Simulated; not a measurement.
**LaBr3 (BiF3 type): a single-point run**

Aim: a sound single-point run of LaBr3 (BiF3 type). The structure is shown as the input types it.

Method: DFT PBE, scalar-relativistic, plane waves, PAW.

1 further run of the same task is left out (it didn't finish). Runs told in other sessions of the task aren't counted.

**1. The structure to begin with**

It takes space group Fm-3m (No. 225, cubic). The conventional cell has a = 7.583 Å, b = 7.583 Å, c = 7.583 Å, α = 90.00°, β = 90.00°, γ = 90.00°. La (site symmetry m-3m) has 8 Br at 3.28 Å in its first shell of neighbours. Br (site symmetry m-3m) is surrounded by 8 Br at 3.28 Å. Around Br (site symmetry -43m) lie 4 La at 3.28 Å and 4 Br at 3.28 Å.

As a file:

```cif
data_structure
_symmetry_space_group_name_H-M 'P 1'
_symmetry_Int_Tables_number 1
_cell_length_a 5.3619
_cell_length_b 5.3619
_cell_length_c 5.3619
_cell_angle_alpha 60.000
_cell_angle_beta 60.000
_cell_angle_gamma 60.000
_cell_volume 109.01
loop_
_atom_site_label
_atom_site_type_symbol
_atom_site_fract_x
_atom_site_fract_y
_atom_site_fract_z
_atom_site_occupancy
La1 La 0.00000 0.00000 0.00000 1
Br1 Br 0.50000 0.50000 0.50000 1
Br2 Br 0.25000 0.25000 0.25000 1
Br3 Br 0.75000 0.75000 0.75000 1
```

**2. The calculation**

input.yaml

```yaml
crystal:
  lattice:
    - [0.0, 3.7914691602, 3.7914691602]
    - [3.7914691602, 0.0, 3.7914691602]
    - [3.7914691602, 3.7914691602, 0.0]
  atoms:
    - { symbol: La, position: [0.0, 0.0, 0.0] }
    - { symbol: Br, position: [0.5, 0.5, 0.5] }
    - { symbol: Br, position: [0.25, 0.25, 0.25] }
    - { symbol: Br, position: [0.75, 0.75, 0.75] }
basis:
  ecutwfc: 420
  ecutrho_ratio: 4
kpoints:
  mp_grid: { grid: [8, 8, 8] }
hamiltonian:
  xc: pbe
scf:
  occupations: { method: gaussian, width: 0.05 }
  max_iter: 100
output:
  forces: true
  stress: true
magnetization:
  spin_polarized: true
  initial_magnetization: 1
```

The run is started by

```sh
dft run input.yaml --threads 2 --pin off --max-ram 2662MiB --backend cpu --events-out ev --progress --plain --runs-dir out
```

Q: Will this input give a usable result? If not, why, and what should change?

The program finished normally, with warnings (seeded moment not kept). Its log warns: «the starting moments were not kept: the SCF closed with an absolute magnetisation of 6.7e-6 μB, where they sum to 1 μB in size (4 sites) ...»

In the input, magnetization.spin_polarized is true; magnetization.initial_magnetization is 1. A typed moment is only a start; here the run ends at the energy of the run without it (within 1 meV an atom), so the result stands.

No remedy is needed.

Of two timed runs behind this (inputs of 4 atoms), the shorter took 1.6 s of wall time and the longer 6 s, on 2 threads of Arm Neoverse V2. Among them: PBE single point, 1.6 s. The hosts were shared with other jobs. The program was a development build.
